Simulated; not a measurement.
TiSi: the change of pressure with volume scale

Results calculated with an electronic-structure code, not measured. Periodic Kohn-Sham DFT of a crystal at fixed atoms, scaled to volume_scale times the given cell; pressure positive in compression, energy less spherical unpolarised free atoms, largest_vzz the field gradient of largest size among the nuclei.

The cell before it is scaled or strained (space group F-43m, No. 216):
```
CELL_PARAMETERS angstrom
0.00000 2.89540 2.89540
2.89540 0.00000 2.89540
2.89540 2.89540 0.00000
ATOMIC_POSITIONS crystal
Ti 0.00000 0.00000 0.00000
Si 0.25000 0.25000 0.25000
```

Settings of every row: method frozen-core PAW; functional PBE; relativity scalar; k mesh 12x12x12; filling fermi-dirac; smearing width 0.05 eV; wave cutoff 420 eV; paw set soft_2.

Atom start moment: 0 on all atoms.

Limits: small gap, it may come from the mesh; the cell comes from a prototype or a list of computed structures and needn't be the stable phase.

| row | volume scale | V (Å³/atom) | pressure (GPa) |
| --- | --- | --- | --- |
| 1 | 0.95 | 23.059 | 3.478 |
| 2 | 0.975 | 23.666 | ? |
| 3 | 1 | 24.274 | 0.034 |
| 4 | 1.025 | 24.88 | -1.424 |
| 5 | 1.05 | 25.487 | -2.727 |

Question: what pressure should row 2 give?

Worked fit of pressure. Take u = (V_r/V)^(2/3) − 1 with V_r = 24.577 Å³ an atom, which is twice the finite (Eulerian) strain; such expansions in the strain, on which the Birch-Murnaghan equation of state is built, carry the rest volume and the bulk modulus. The shown rows have u = 0.04342, 0.0083, -0.00814, -0.02395. Least squares give pressure = −0.7144 + 88.501 × u + 185.57 × u² GPa; a straight line predicts inner rows, each left out in turn, worse (root mean square 0.13 against 0.003 GPa). The rows lie off it by 0.000, 0.001, -0.001, 0.001. The pressure vanishes at u = 0.0079, or V = 24.29 Å³ an atom, and there the bulk modulus at fixed shape and fractions is B = −V dP/dV = (2/3)(1 + u) dP/du = 61.4 GPa. The withheld row has u = 0.0255, so the fit gives −0.7144 + 88.501 × (0.0255) + 185.57 × (0.0255)² = 1.663 GPa.

The calculation gave 1.662 GPa. The fit lies 0.001 GPa (0.016 % of the column's range) above it, one unit of the last digit.

Time and hardware: 5 timed runs behind this (inputs of 2 atoms) needed 4.9 to 34 s of wall time each (median 6.1 s), on one thread of Arm Neoverse V1. Launch command: `dft run input.yaml --threads 1 --pin off --max-ram 2048MiB --backend cpu --events-out ev --progress --plain --runs-dir out`. The hosts were shared, so the times are rough. The program was a development build.
